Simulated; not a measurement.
Level of theory: DFT PBE, scalar-relativistic, plane waves, PAW. Cutoff 420 eV, Γ-centred meshes of about 0.25 Å⁻¹ or finer for metals and 0.3 Å⁻¹ for insulators (2π included), Gaussian smearing. No spin polarisation.

These are static total energies at zero pressure.

Compare these two cells of NaSr2, each relaxed at this level.

A.

Space group P-62m (No. 189). a = 7.239 Å, b = 7.239 Å, c = 6.687 Å, α = 90.00°, β = 90.00°, γ = 120.00°
```csv
atom,site,symmetry,x,y,z
Na,2c,-6..,0.6667,0.3333,0.0000
Sr,3g,m2m,0.6596,0.0000,0.5000
Sr,1a,-62m,0.0000,0.0000,0.0000
```

B.

Space group P-3m1 (No. 164). a = 4.194 Å, b = 4.194 Å, c = 9.964 Å, α = 90.00°, β = 90.00°, γ = 120.00°
| atom | site | symmetry | x | y | z |
| --- | --- | --- | --- | --- | --- |
| Na | 1b | -3m. | 0.0000 | 0.0000 | 0.5000 |
| Sr | 2d | 3m. | 0.3333 | 0.6667 | 0.8256 |

**Question.** Which form is favoured at zero pressure, and by what margin per atom?

**Answer.** They are level within the accuracy (6 meV/atom apart, with B the lower in these runs). A has Na and Sr ordered on hcp sites, space group P-62m (No. 189), 50.6 Å³/atom and no gap on its mesh; B has Na and Sr ordered on fcc sites, space group P-3m1 (No. 164), 50.6 Å³/atom and no gap. Counting all near atoms (those within 1.25 times the shortest distance at each site), A and B both have Na 12, Sr 12. Even the lower one lies +0.05 eV/atom against the reference forms of the elements (uncorrected), so neither is stable at this level. Both come from trial cells of a structure search, whose lowest cell (I4/mmm, 49.0 Å³/atom) lies 38 meV/atom below the lower of the two.

The k mesh leaves some 4 meV/atom of noise in the energy of each metallic cell. Cells relaxed within their symmetry can be saddle points. Some types were kept out of the candidates beforehand, so the set may lack a known form.

Run times: 3 of the runs behind this (PBE cell relaxation; inputs of 3 to 6 atoms) needed 15 to 59 s of wall time each, on one thread of AMD EPYC 9R45 (Zen 5). Launch command: `dft run input.yaml --threads 1 --pin off --max-ram 2560MiB --backend cpu --events-out ev --progress --plain --runs-dir out`. The hosts were shared with other jobs. The program was a development build.
